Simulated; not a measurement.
# K, A15: geometry optimisation

Method: DFT, PBE, plane waves (420 eV) with PAW, scalar-relativistic.

k-point mesh 3×3×3, Fermi-Dirac smearing 0.1 eV, no spin polarisation. Cell and atoms relax.

Starting structure:

```
CELL_PARAMETERS angstrom
8.29417 0.00000 0.00000
0.00000 8.29417 0.00000
0.00000 0.00000 8.29417
ATOMIC_POSITIONS crystal
K 0.00000 0.00000 0.00000
K 0.50000 0.50000 0.50000
K 0.25000 0.00000 0.50000
K 0.75000 0.00000 0.50000
K 0.50000 0.25000 0.00000
K 0.50000 0.75000 0.00000
K 0.00000 0.50000 0.25000
K 0.00000 0.50000 0.75000
```

Q: What cell does the relaxation end in?

A: Pm-3n with a = 8.425 Å; 74.75 Å³ per atom against 71.32 at the start (4.8 %).

Q: How much energy does the relaxation gain?

A: 2.0 meV per atom.

Path of the relaxation (the plane waves are chosen anew near the end, which can shift the energy a little):

```tsv
step	E − E(final) (meV/atom)	V (Å³/atom)	P (GPa)	max force (eV/Å)
0	2.00	71.323	0.18	0.000
1	1.48	71.809	0.16	0.000
2	0.01	74.748	0.01	0.000
3	0.00	74.748	0.01	0.000
```

Time and hardware: the PBE relaxation behind this (8 atoms in its input) took 25 s of wall time on 2 threads (processor not recorded). The program was a development build.
